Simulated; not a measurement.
Level of theory: DFT PBE, scalar-relativistic, plane waves, PAW. Settings: cutoff 420 eV, Γ-centred meshes spaced at most about 0.3 Å⁻¹, and about 0.25 Å⁻¹ or finer for metals (2π included), Gaussian smearing. No spin polarisation.

All energies are static (0 K, no zero-point motion).

Compare these two cells of Mg2Ti2O3, each relaxed at this level.

A.

```
Mg Ti O
1.0
     2.95282    0.00000    0.00000
    -1.47641    2.55722    0.00000
     0.00000    0.00000   10.15359
Mg Ti O
2 2 3
Direct
  0.33333 0.66667 0.12880
  0.66667 0.33333 0.87120
  0.66667 0.33333 0.39226
  0.33333 0.66667 0.60774
  0.00000 0.00000 0.25606
  0.00000 0.00000 0.74394
  0.00000 0.00000 0.00000
```

B.

```
Mg Ti O
1.0
     1.47137    0.84950   10.02952
    -1.47137    0.84950   10.02952
     0.00000   -1.69899   10.02952
Mg Ti O
2 2 3
Direct
  0.62553 0.62553 0.62553
  0.37447 0.37447 0.37447
  0.87106 0.87106 0.87106
  0.12894 0.12894 0.12894
  0.25190 0.25190 0.25190
  0.74810 0.74810 0.74810
  0.00000 0.00000 0.00000
```

Question: Which form is favoured at zero pressure, and by what margin per atom?

Answer: B is lower, by 87 meV/atom. A has space group P-3m1 (No. 164), 11.0 Å³/atom and no gap on its mesh; B has space group R-3m (No. 166), 10.7 Å³/atom and no gap. Counting O atoms around Mg and Ti (those within 1.25 times the shortest such distance or 1.15 times the sum of covalent radii, 1.27 where that leaves under three), A and B both have Mg 6, Ti 3. Both come from invented guesses.

A magnetic state wasn't ruled out in cells without spin, among them P-3m1, R-3m. Cells relaxed within their symmetry can be saddle points.
